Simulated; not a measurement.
## What a trial cell of Cu2P relaxes into

The calculation used DFT PBE, scalar-relativistic, plane waves, PAW. Cutoff 420 eV, Γ-centred k mesh, Gaussian smearing, no spin polarisation in the final step.

The start puts Cu2P on the sites of a reported ThCu2 cell (P6/mmm, No. 191), with P in place of Th, at a guessed volume.

```xyz
3
Lattice="3.9310 0.0000 0.0000 -1.9655 3.4043 0.0000 0.0000 0.0000 3.1034" Properties=species:S:1:pos:R:3 pbc="T T T"
Cu    0.0000    2.2696    1.5517
Cu    1.9655    1.1348    1.5517
P     0.0000    0.0000    0.0000
```

Steps on the 12×12×14 mesh (3 atoms). 9 of 12 steps are shown, and the free energy counts from the last. Trial steps that were taken back and renewals of the plane-wave basis can be among the rows.

```tsv
step	ΔF (meV/atom)	V (Å³/atom)	P (GPa)
1	103.0	13.84	0.61
2	60.8	13.48	1.40
3	29.7	13.43	-0.15
4	20.8	13.08	2.15
5	1.2	13.06	0.89
6	2.3	13.16	0.08
7	0.8	13.13	0.22
10	0.0	13.16	0.23
12	0.0	13.18	0.02
```

A final relaxation ran on a 12×12×14 mesh. The relaxed crystal, P6/mmm (No. 191):

```
Cu P
1.0
     4.26448    0.00000    0.00000
    -2.13224    3.69315    0.00000
     0.00000    0.00000    2.51066
Cu P
2 1
Direct
  0.33333 0.66667 0.50000
  0.66667 0.33333 0.50000
  0.00000 0.00000 0.00000
```

* Volume per atom: 13.18 Å³
* Density: 6.64 g/cm³
* Energy over the elements: 0.34 eV/atom
* Gap on the 12×12×14 mesh: 0 eV (a metal)

The zero of energy is the elements' standard structures at the same level; no fitted shifts are applied.

The final run used a 12×12×14 mesh on its 3-atom cell and 0.10 eV smearing. For metals, differences of a few meV/atom aren't resolved.

A structure relaxed within its symmetry needn't be a true minimum.

Timing: 4 timed runs behind this took 1.8 s to 2 min of wall time each, on one thread (processor not recorded). For example: PBE single point, 1.8 s; PBE cell relaxation, 2 min. This isn't a like-for-like benchmark. The program was a development build.
